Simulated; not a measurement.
# Mo2Se4 sheet: single point

The task, for Mo2Se4 sheet: 7 runs in a chain (single point).

Method: DFT r2SCAN, scalar-relativistic, plane waves, PAW, and further levels as typed in the inputs.

### 1 The starting structure

Symmetry: P-3m1, No. 164, trigonal system. Conventional cell: a = 3.290 Å, b = 3.290 Å, c = 25.408 Å, α = 90.00°, β = 90.00°, γ = 120.00°. Around Se (site symmetry 3m) lie 3 Mo at 2.53 Å. Mo (site symmetry 3m) has 6 Se at 2.53 Å as nearest neighbours.

Coordinates:

```xyz
6
Lattice="3.2900 0.0000 0.0000 -1.6450 2.8492 0.0000 0.0000 0.0000 25.4083" Properties=species:S:1:pos:R:3 pbc="T T T"
Se    1.6450    0.9497    8.0000
Mo    0.0000    1.8995    9.6714
Se    1.6450    0.9497   11.3424
Se    0.0000    1.8995   14.0659
Mo    1.6450    0.9497   15.7370
Se    0.0000    1.8995   17.4083
```

### 2 Single point: Mo2Se4 sheet, no spin

The input, input.yaml:

```yaml
crystal:
  lattice:
    - [3.29, 0.0, 0.0]
    - [-1.645, 2.849224, 0.0]
    - [0.0, 0.0, 25.4083336]
  atoms:
    - { symbol: Se, position: [0.666667, 0.333333, 0.314857327] }
    - { symbol: Mo, position: [0.333333, 0.666667, 0.3806379337] }
    - { symbol: Se, position: [0.666667, 0.333333, 0.44640534] }
    - { symbol: Se, position: [0.333333, 0.666667, 0.55359466] }
    - { symbol: Mo, position: [0.666667, 0.333333, 0.6193620663] }
    - { symbol: Se, position: [0.333333, 0.666667, 0.685142673] }
scf:
  occupations: { method: fixed }
  n_extra_bands: 6
output:
  write_density: true
  write_potential: true
  elf: true
  volumetric_format: npy
kpoints:
  mp_grid: { grid: [12, 12, 1] }
efield:
  axis: 3
  dipole_correction: true
hamiltonian:
  xc: r2scan
```

Started as:

```bash
$ dft run input.yaml --threads 2 --pin off --max-ram 6144MiB --backend cpu --events-out ev --progress --plain --runs-dir out
```

The log of the run:

```text
Warning: the atoms were moved onto the symmetric positions of the space group found under crystal.symmetry.tolerance 1.0e-5 (fractional; no operation is sought that the atoms, as they stand in a round, miss by more than twice it, and no atom is moved by as much as it), and the run uses the moved positions. Before a round's move an operation carried an atom to 3.29e-6 Å from where it should land, the largest such distance. Atom 0 (counting from 0) moved farthest, by 1.90e-6 Å; the longest move in fractions of the cell, of whichever atom, is 0.04 of the tolerance, in 1 round. To run the atoms as typed, lower crystal.symmetry.tolerance until the operations that they miss are no longer found, or set crystal.symmetry.detect: false (a key that needs symmetry detection or time reversal refuses this as the deck is read). The positions used, in the order of the run's atom list: position: [0.6666666666666666, 0.3333333333333333, 0.314857327]; position: [0.3333333333333333, 0.6666666666666666, 0.3806379337]; position: [0.6666666666666666, 0.3333333333333333, 0.44640534]; position: [0.3333333333333333, 0.6666666666666666, 0.55359466]; position: [0.6666666666666666, 0.3333333333333333, 0.6193620663]; position: [0.3333333333333333, 0.6666666666666666, 0.685142673]; The lattice was moved too: crystal.lattice keeps the space group found at crystal.symmetry.tolerance 1.0e-5 only nearly: the operation that it misses by the most changes a squared length by the fraction 2.56e-7. The run uses the lattice that is a stretch of the typed one, with no rotation, onto the one that keeps every operation to a double's rounding (on a very oblique basis the stretch itself rounds by more); the deck's lattice vector that moved farthest moved by 2.43e-7 Å. To run the lattice as typed, set crystal.symmetry.tolerance under 2.56e-7, the least fraction by which an operation that the lattice misses changes a squared length (the same key also sets how far an atom may lie from its image, so lowering it can lose operations that the atoms keep only within it), or set crystal.symmetry.detect: false, as for the atoms. crystal.lattice made exact, in Å and degrees: [[3.2900002433815514, 0.0, 0.0], [-1.6450001216907757, 2.8492237892254093, 0.0], [0.0, 0.0, 25.4083336]]. Pasted over the deck's crystal.lattice, beside positions in fractional coordinates, it runs the same cell (given as lengths and angles, that cell in the form's own orientation, a rigid turn of the misfit's size from the one run here, for which a checkpoint.post_process_only pass over this run's state can be refused: where this run relaxes nothing, give such a pass this deck's own crystal.lattice, as typed; behind a relaxation, as crystal.lattice, the state's own cell, identity.cell in its checkpoint.json), and a matrix so pasted ends this notice, except on a very skew basis of the lattice, where the rounding of the pasted numbers themselves can read as a misfit: the cell is then moved again, and that move is told again. The lattice as run is in this notice's lattice.as_run_ang field (Run.prep()["deck_notices"] in Python, the deck_notice line of an events file, deck_notices of dft run --dry-run=json, or deck_notices in record.json in the deck's checkpoint.write directory).
Warning: RAYON_NUM_THREADS=2 ignored (pool sized by the plan → 2); use --threads N
scf.n_extra_bands = 6 over 46 filled bands (N_el = 92.0): the run solves 52 bands
Engine: dft, x86_64-unknown-linux-gnu
Pseudopotentials: kind: paw
Pseudopotential: Se, paw, valence charge 16, recommended cutoff 500 eV (meta_gga), Se.paw
Pseudopotential: Mo, paw, valence charge 14, recommended cutoff 500 eV (meta_gga), Mo.paw
Functional definition: r2SCAN
  parameter k0 = 0.174
  parameter k1 = 0.065
  parameter a1 = 4.9479
  exchange = r2scan_x(k0 = k0, k1 = k1, a1 = a1)
  correlation = r2scan_c
Crystal: 6 atoms, lattice volume = 238.176 Å³
Basis set: ecut = 500 eV, 5919 PW (Γ), exchange–correlation on 96×96×768 points (64 copies of the dense FFT grid, shifted against one another)
Bands: 52, of which v1, the nominal top of the filled ones, is band 46 counted from 1 (45 counted from 0)
Symmetry: 6 space group operations
k-points: 19 of 144 (time reversal used)
Non-local potential: Se, projectors of the file, l = 0: 2, l = 1: 2, l = 2: 3, l = 3: 1
Non-local potential: Mo, projectors of the file, l = 0: 3, l = 1: 2, l = 2: 2, l = 3: 1
PAW form: soft (Blöchl's): semilocal exchange-correlation on the pseudo side does not see the compensation charge
PAW frozen core: Se, regenerated for the run's functional (the file was generated under x = pbe(κ = 0.804, μ = 0.2195149727645171), c = pbe(β = 0.06672455060314922))
PAW frozen core: Mo, regenerated for the run's functional (the file was generated under x = pbe(κ = 0.804, μ = 0.2195149727645171), c = pbe(β = 0.06672455060314922))
PAW one-centre angular grid: Se, 590 points (default); XC on 160 Gauss nodes
PAW one-centre angular grid: Mo, 590 points (default); XC on 160 Gauss nodes
Initial density: superposition of atomic densities (neutral atoms: chi_scale 0, normalization atom), corrected by the library's trained network
Initial wavefunctions: pseudopotential atomic-orbital guess
Functional: x = r2scan, c = r2scan; τ floored in thin density (d = 2e-4 eV/Å³)
SCF iter   1: F=—  HF=-31851.962783 eV  |F-HF|=—  |Δ(HF+E_count)|=         —  Δρ=9.59e-3  dr2=6.41e-1  dr2_τ=6.93e-2  ethr=1.77e-3  p=0.000 e·Å  D=2.63e-13 V/Å  ΔV_dip=-0.00 eV  dr2_dipole=1.50e-8  V_vac-E_F(+/−)=4.53/4.53 eV  ⟨swp⟩=5.0  Hψ=3264  notcnv=0  defer=48
efield: sawtooth ramp at fractional position 0.9500 (placed from the atoms, in the widest stretch of the axis that holds none; the zero of the levels goes with the place), width 0.1000; the density the first Hamiltonian is built on has a dipole p = 0.000 e·Å; the dipole correction subtracts the counter field D = 2.63e-13 V/Å, which shifts the + side's vacuum level by -0.00 eV against the − side's; the planar-averaged density in the ramp window peaks in size at 1.5e-5 e/Å³
preconditioner: auto → Resta (q_TF=auto, 2.328 Å⁻¹)  ε∞=4.3  [insulator: Δε(μ)=0.886 eV  Ē_g=7.911 eV  n_scr=60 (ndim 8)  ℏωp=14.4 eV  f_vac=0.508  ε∞_Penn≈4.3  vacuum switching on, ρ_ref=4.5e-3 e/Å³]
SCF iter   2: F=—  HF=-31851.993492 eV  |F-HF|=—  |Δ(HF+E_count)|=   3.07e-2  Δρ=5.97e-3  dr2=2.09e-1  dr2_τ=3.70e-2  ethr=6.96e-4  p=0.000 e·Å  D=1.94e-5 V/Å  ΔV_dip=-0.00 eV  dr2_dipole=3.11e-8  V_vac-E_F(+/−)=5.11/5.11 eV  ⟨swp⟩=2.6  Hψ=1492  notcnv=0  defer=59  κ⁻¹=1.0e0(r=1)
SCF iter   3: F=—  HF=-31851.974230 eV  |F-HF|=—  |Δ(HF+E_count)|=   1.93e-2  Δρ=2.16e-3  dr2=5.40e-3  dr2_τ=3.36e-4  ethr=2.27e-4  p=0.000 e·Å  D=2.67e-6 V/Å  ΔV_dip=-0.00 eV  dr2_dipole=2.21e-10  V_vac-E_F(+/−)=4.93/4.93 eV  ⟨swp⟩=2.0  Hψ=1237  notcnv=0  defer=74  κ⁻¹=6.0e-3(r=2)
SCF iter   4: F=—  HF=-31851.976945 eV  |F-HF|=—  |Δ(HF+E_count)|=   2.71e-3  Δρ=1.13e-3  dr2=1.47e-3  dr2_τ=1.09e-4  ethr=5.87e-6  p=0.000 e·Å  D=3.97e-6 V/Å  ΔV_dip=-0.00 eV  dr2_dipole=4.77e-10  V_vac-E_F(+/−)=4.94/4.94 eV  ⟨swp⟩=3.9  Hψ=2231  notcnv=0  defer=76  κ⁻¹=6.9e-4(r=3)
SCF iter   5: F=—  HF=-31851.978431 eV  |F-HF|=—  |Δ(HF+E_count)|=   1.49e-3  Δρ=3.19e-4  dr2=2.57e-4  dr2_τ=1.89e-5  ethr=1.60e-6  p=-0.000 e·Å  D=-3.72e-7 V/Å  ΔV_dip=0.00 eV  dr2_dipole=1.62e-10  V_vac-E_F(+/−)=4.95/4.95 eV  ⟨swp⟩=2.0  Hψ=1281  notcnv=0  defer=76  κ⁻¹=3.5e-4(r=4)
SCF iter   6: F=—  HF=-31851.978529 eV  |F-HF|=—  |Δ(HF+E_count)|=   9.75e-5  Δρ=1.20e-4  dr2=6.31e-5  dr2_τ=3.76e-6  ethr=2.79e-7  p=0.000 e·Å  D=2.48e-8 V/Å  ΔV_dip=-0.00 eV  dr2_dipole=1.03e-11  V_vac-E_F(+/−)=4.95/4.95 eV  ⟨swp⟩=2.0  Hψ=1425  notcnv=0  defer=76  κ⁻¹=7.6e-6(r=5)
SCF iter   7: F=—  HF=-31851.978700 eV  |F-HF|=—  |Δ(HF+E_count)|=   1.71e-4  Δρ=4.90e-5  dr2=3.15e-6  dr2_τ=2.08e-7  ethr=6.86e-8  p=0.000 e·Å  D=2.12e-7 V/Å  ΔV_dip=-0.00 eV  dr2_dipole=2.73e-13  V_vac-E_F(+/−)=4.95/4.95 eV  ⟨swp⟩=2.0  Hψ=1211  notcnv=0  defer=76  κ⁻¹=1.5e-6(r=6)
SCF iter   8: F=—  HF=-31851.978715 eV  |F-HF|=—  |Δ(HF+E_count)|=   1.50e-5  Δρ=1.62e-5  dr2=1.50e-6  dr2_τ=8.00e-8  ethr=3.42e-9  p=0.000 e·Å  D=3.12e-7 V/Å  ΔV_dip=-0.00 eV  dr2_dipole=3.77e-12  V_vac-E_F(+/−)=4.95/4.95 eV  ⟨swp⟩=3.6  Hψ=1766  notcnv=0  defer=76  κ⁻¹=1.0e-7(r=7)
SCF iter   9: F=-31851.978716 eV  HF=-31851.978715 eV  |F-HF|=1.83e-7  |Δ(HF+E_count)|=   5.04e-8  Δρ=5.03e-6  dr2=8.59e-8  dr2_τ=3.54e-9  ethr=1.09e-10  p=-0.000 e·Å  D=-6.02e-8 V/Å  ΔV_dip=0.00 eV  dr2_dipole=6.28e-13  V_vac-E_F(+/−)=4.95/4.95 eV  ⟨swp⟩=10.1  Hψ=4150  notcnv=0
SCF 1 converged in 9 iterations: F = -31851.978716 eV  dr2 = 8.59e-8
WARN: The output density's exchange-correlation potential varies sharply where the density is thin. Do not read a vacuum level from v_tot or v_xc, or from such a field of the output density. On a cell that repeats whose density bears no net charge and no dipole along the vacuum's axis use v_es (v_loc + v_h of the components); under efield.dipole_correction with no amplitude use v_es + v_field, which holds any external_charges[].barrier, or the levels of the report's work_function block, which leave it out; under a non-zero efield.amplitude the vacuum is tilted and has no level; on a cell that repeats and bears such a dipole with no correction it is tilted too, and efield.dipole_correction with no amplitude gives each side of its ramp a level where efield: is served; in a cell that repeats whose density bears a net charge (total_charge, or a fill off its count) it is curved and has none; of a slab under crystal.periodic whose density bears no net charge use v_es, which has a level on each side, short of where the two are joined; of another it falls or rises all the way out and has none; of a slab beside external_charges read slab_vacuum_level instead, which it has where they leave it neutral. The grid or the basis barely resolves most such structure, and the values can differ between equally converged runs; as a rule a tighter scf.convergence.dr2_threshold does not remove it. Where the density itself ripples (under the LDA too) a higher basis.ecutwfc lessens it. The files hold the spikes' plane waves up to the density's cutoff. Files: v_tot_of_output_density and the like, and their columns of v_z.tsv (output.write_potential); v_xc_of_output_density and the like, and their columns of v_comp_z.tsv (output.write_potential_components). Measured: with its Gaussian average of σ = 0.25 Å subtracted twice, the exchange-correlation potential is over 0.1 eV at 981 of the grid points where the equally averaged density (valence and model cores) is under 1e-3 e/Å³, and 0.295 eV at the most among them, at an averaged density of 2.0e-9 e/Å³. The input density's (outcome.potential() and, of a run that writes arrays, v_tot and v_xc) is over 0.1 eV, so measured, at 1448 points of its own thin density, 0.322 eV at the most. See output.write_potential in the manual, Limitations
SCF converged after 9 iterations
Stability not checked: this state was not tested for a lower state beside it, because the mixer in use, unlike msr1, does not test its closes by its own steps (another_mixer; see scf.mixing.algorithm and scf.lower_state_search)
Free energy (F): -31851.978716 eV
Harris-Foulkes:  -31851.978715 eV  (|F-HF|=1.83e-7)
Internal energy: -31851.978716 eV  (E = F + TS)
E sigma→0 (E₀):  -31851.978716 eV
Fermi energy:    3.900816 eV
Dipole field:    D = 0.000001 V/Å  (p = 0.000001 e·Å, saw-weighted, corrected)
Work function:   Φ+ = 4.9521 eV   Φ− = 4.9521 eV
Levels:          The Fermi level and band energies are counted from a zero that moves with the ramp; work functions are not
--- Per-component energies (eV) ---
  E_band       = -2495.033619
  E_kinetic    = 1358.865594
  E_local      = -112249.495342  (includes V_loc(G=0)·N_el)
  E_nonlocal   = -2095.020463
  E_hartree    = 55418.181123
  E_xc         = -752.327073
  E_vxc        = -938.223045  (∫ρ·V_xc dr)
  E_paw        = -14134.951735  (= ΣΔE_a)
  E_vpaw       = 537.759987  (= ΣTr[D̂ρ^β])
  E_aug_tail   = -0.000818  (compensation charges beyond the density's cutoff)
  E_vtau       = 54.655329  (kinetic-family band-sum trace: ∫τ·v_τ [+ j·A + Jᵃ·Aᵃ] dr)
  E_efield     = 0.000000  (sawtooth field / dipole correction)
  E_vefield    = 0.000000  (∫n·V_field dr)
  E_ewald      = 40610.271486
  E_core_change = -7.501488  (= ΣΔE_core)
  E_smearing   = -0.000000  (= −TS)
  E_closure    = 0.000000  (closes the sum)
  Σ components = -31851.978716   (vs F -31851.978716, Δ=0.00e0)
--- Band table (eV; the first three rows and the last of 19) ---
  k-point 0: bands = ["-59.4511", "-59.4511", "-44.9296", "-44.9296", "-44.9293", "-44.9293", "-44.9002", "-44.9002", "-44.8991", "-44.8991", "-44.8989", "-44.8989", "-44.8985", "-44.8985", "-44.8864", "-44.8858", "-44.8574", "-44.8574", "-44.8574", "-44.8574", "-44.8400", "-44.8400", "-32.8651", "-32.8650", "-32.6782", "-32.6782", "-32.6782", "-32.6782", "-11.8126", "-11.4385", "-10.7113", "-10.2725", "-2.9271", "-1.9622", "0.6079", "1.0716", "1.0716", "1.0965", "1.0965", "2.0791", "2.0791", "2.1123", "2.1448", "2.1448", "2.8646", "3.9008", "6.2361", "6.2361", "6.3788", "6.3788", "6.5069", "6.5069"]
  k-point 1: bands = ["-59.4493", "-59.4493", "-44.9296", "-44.9293", "-44.9293", "-44.9290", "-44.9003", "-44.9003", "-44.8991", "-44.8990", "-44.8989", "-44.8986", "-44.8986", "-44.8984", "-44.8862", "-44.8857", "-44.8575", "-44.8575", "-44.8575", "-44.8575", "-44.8399", "-44.8399", "-32.8608", "-32.8607", "-32.6976", "-32.6976", "-32.6826", "-32.6826", "-11.7118", "-11.3392", "-10.6493", "-10.2226", "-2.8097", "-1.8456", "0.4447", "0.8086", "0.8490", "1.1648", "1.1989", "1.5309", "1.9106", "1.9828", "2.1712", "2.4491", "2.8622", "3.6829", "6.1191", "6.1337", "6.1986", "6.2006", "6.2879", "6.4929"]
  k-point 2: bands = ["-59.4445", "-59.4445", "-44.9295", "-44.9293", "-44.9283", "-44.9281", "-44.9005", "-44.9004", "-44.8991", "-44.8989", "-44.8989", "-44.8987", "-44.8977", "-44.8977", "-44.8857", "-44.8852", "-44.8578", "-44.8578", "-44.8576", "-44.8576", "-44.8394", "-44.8394", "-32.8490", "-32.8489", "-32.7503", "-32.7503", "-32.6946", "-32.6945", "-11.4220", "-11.0558", "-10.4711", "-10.0811", "-2.4965", "-1.5443", "0.0407", "0.1588", "0.2414", "0.8442", "1.3993", "1.4826", "1.5362", "1.5986", "2.0581", "2.4415", "2.7673", "3.0765", "5.5398", "5.7446", "5.8732", "5.8828", "6.1926", "6.2677"]
  k-point 18: bands = ["-59.4215", "-59.4215", "-44.9268", "-44.9268", "-44.9265", "-44.9262", "-44.9021", "-44.9004", "-44.9004", "-44.8999", "-44.8961", "-44.8961", "-44.8959", "-44.8958", "-44.8834", "-44.8834", "-44.8590", "-44.8590", "-44.8583", "-44.8583", "-44.8374", "-44.8373", "-32.8926", "-32.8926", "-32.8569", "-32.8569", "-32.7922", "-32.7922", "-9.4381", "-9.4381", "-9.3136", "-9.3136", "-2.1205", "-1.8744", "-1.6029", "-1.6029", "-1.0002", "-0.6990", "-0.4755", "-0.4755", "0.2413", "0.2413", "1.1748", "1.1748", "3.2223", "3.4025", "4.9619", "4.9619", "5.6277", "6.4522", "6.5910", "6.5910"]
```

Run time: 24 s. Hardware: 2 threads of Intel Xeon Platinum 8375C at 2.90GHz (Ice Lake), shared host; peak memory 1 GiB.

Density in a lattice plane of the grid's cell (edges 3.29 and 25.41 Å, at 0.333 of the third edge), which holds Se and Mo.

Ten even steps from '0' (0.00 e/Å³) to '9' (33.44 e/Å³):
```
000000
000000
000000
000000
000000
000000
000000
000010
000000
000000
000191
000000
000000
000030
000000
000000
000000
000000
000000
000000
```
Columns run along the first of these edges and rows up along the second, over one cell in 6 and 20 even steps from the bottom left corner. Atoms in the plane (fractional): Se at (0.67, 0.31), Se at (0.67, 0.45), Mo at (0.67, 0.62).

ELF in the same plane.

Values, 12 rows by 6 columns:
```
0.00 0.00 0.00 0.00 0.00 0.00
0.00 0.00 0.00 0.00 0.00 0.00
0.20 0.40 0.21 0.02 0.01 0.02
0.64 0.68 0.62 0.29 0.19 0.27
0.46 0.61 0.46 0.25 0.41 0.24
0.07 0.11 0.08 0.31 0.58 0.31
0.46 0.12 0.46 0.71 0.65 0.71
0.64 0.18 0.62 0.71 0.46 0.72
0.20 0.01 0.21 0.71 0.80 0.71
0.00 0.00 0.00 0.00 0.00 0.00
0.00 0.00 0.00 0.00 0.00 0.00
0.00 0.00 0.00 0.00 0.00 0.00
```
Columns run along the first of these edges and rows up along the second, over one cell in 6 and 12 even steps from the bottom left corner. Atoms in the plane (fractional): Se at (0.67, 0.31), Se at (0.67, 0.45), Mo at (0.67, 0.62).

Both are smooth fields of the valence electrons: close to the nuclei they are not physical.

Outside the cores ELF peaks at 0.90 beside Se, off the lines to its neighbours, 1.1 Å from Se; 0.80 on the Se–Mo line, 0.9 Å from Se.

### 3 Single point: PBE with spin-orbit coupling

input.yaml: that of step 2 with these lines changed.

```diff
@@ -15,7 +15,3 @@
   n_extra_bands: 6
-output:
-  write_density: true
-  write_potential: true
-  elf: true
-  volumetric_format: npy
+output: {}
 kpoints:
@@ -26,2 +22,6 @@
 hamiltonian:
-  xc: r2scan
+  xc: pbe
+  pseudopotentials: { kind: paw_fr }
+magnetization:
+  noncollinear: true
+  spin_orbit: true
```

Started as:

```bash
$ dft run input.yaml --threads 2 --pin off --max-ram 6144MiB --backend cpu --events-out ev --progress --plain --runs-dir out
```

The log of the run (excerpt; [...] marks lines left out):

```text
Warning: the atoms were moved onto the symmetric positions of the space group found under crystal.symmetry.tolerance 1.0e-5 (fractional; no operation is sought that the atoms, as they stand in a round, miss by more than twice it, and no atom is moved by as much as it), and the run uses [...]
Warning: RAYON_NUM_THREADS=2 ignored (pool sized by the plan → 2); use --threads N
scf.n_extra_bands = 6 over 92 filled bands (N_el = 92.0): the run solves 98 bands
[...]
Pseudopotentials: kind: paw_fr
Pseudopotential: Se, paw_fr, valence charge 16, recommended cutoff 420 eV (normal), Se.paw#standard-fr
[...]
  site 2: m = (+0.0000, +0.0000, +0.0000) μB, |m| = 0.0000 μB  (R = 1.04 Å)
  site 3: m = (+0.0000, +0.0000, +0.0000) μB, |m| = 0.0000 μB  (R = 1.04 Å)
  site 4: m = (+0.0000, +0.0000, +0.0000) μB, |m| = 0.0000 μB  (R = 1.04 Å)
  site 5: m = (+0.0000, +0.0000, +0.0000) μB, |m| = 0.0000 μB  (R = 1.04 Å)
Free energy (F): -31795.267389 eV
[...]
E sigma→0 (E₀):  -31795.267389 eV
Fermi energy:    4.088602 eV
Dipole field:    D = 0.000000 V/Å  (p = 0.000000 e·Å, saw-weighted, corrected)
Work function:   Φ+ = 4.7383 eV   Φ− = 4.7383 eV
Levels:          The Fermi level and band energies are counted from a zero that moves with the ramp; work functions are not
[...]
--- Band table (eV; the first three rows and the last of 19) ---
[...]
```

It took 78 s on 2 threads of Intel Xeon Platinum 8375C at 2.90GHz (Ice Lake), shared host; peak memory 1.7 GiB.

### 4 Single point: r2SCAN, no spin

The input, input.yaml:

```yaml
crystal:
  lattice:
    - [3.29, 0.0, 0.0]
    - [-1.645, 2.849224, 0.0]
    - [0.0, 0.0, 25.5583336]
  atoms:
    - { symbol: Se, position: [0.666667, 0.333333, 0.3130094522] }
    - { symbol: Mo, position: [0.333333, 0.666667, 0.3784039974] }
    - { symbol: Se, position: [0.666667, 0.333333, 0.4437854196] }
    - { symbol: Se, position: [0.333333, 0.666667, 0.5562145804] }
    - { symbol: Mo, position: [0.666667, 0.333333, 0.6215960026] }
    - { symbol: Se, position: [0.333333, 0.666667, 0.6869905478] }
scf:
  occupations: { method: fixed }
  n_extra_bands: 6
output: {}
kpoints:
  mp_grid: { grid: [12, 12, 1] }
efield:
  axis: 3
  dipole_correction: true
hamiltonian:
  xc: r2scan
```

Started as:

```bash
$ dft run input.yaml --threads 2 --pin off --max-ram 6144MiB --backend cpu --events-out ev --progress --plain --runs-dir out
```

The log of the run (excerpt; [...] marks lines left out):

```text
[...]
SCF converged after 10 iterations
Stability not checked: this state was not tested for a lower state beside it, because the mixer in use, unlike msr1, does not test its closes by its own steps (another_mixer; see scf.mixing.algorithm and scf.lower_state_search)
Free energy (F): -31852.050347 eV
[...]
E sigma→0 (E₀):  -31852.050347 eV
Fermi energy:    3.693321 eV
Dipole field:    D = -0.000018 V/Å  (p = -0.000024 e·Å, saw-weighted, corrected)
Work function:   Φ+ = 5.1037 eV   Φ− = 5.1033 eV
Levels:          The Fermi level and band energies are counted from a zero that moves with the ramp; work functions are not
[...]
--- Band table (eV; the first three rows and the last of 19) ---
[...]
```

It took 18 s on 2 threads of Intel Xeon Platinum 8375C at 2.90GHz (Ice Lake), shared host; peak memory 0.96 GiB.

(Continued in part 2 of 3.)
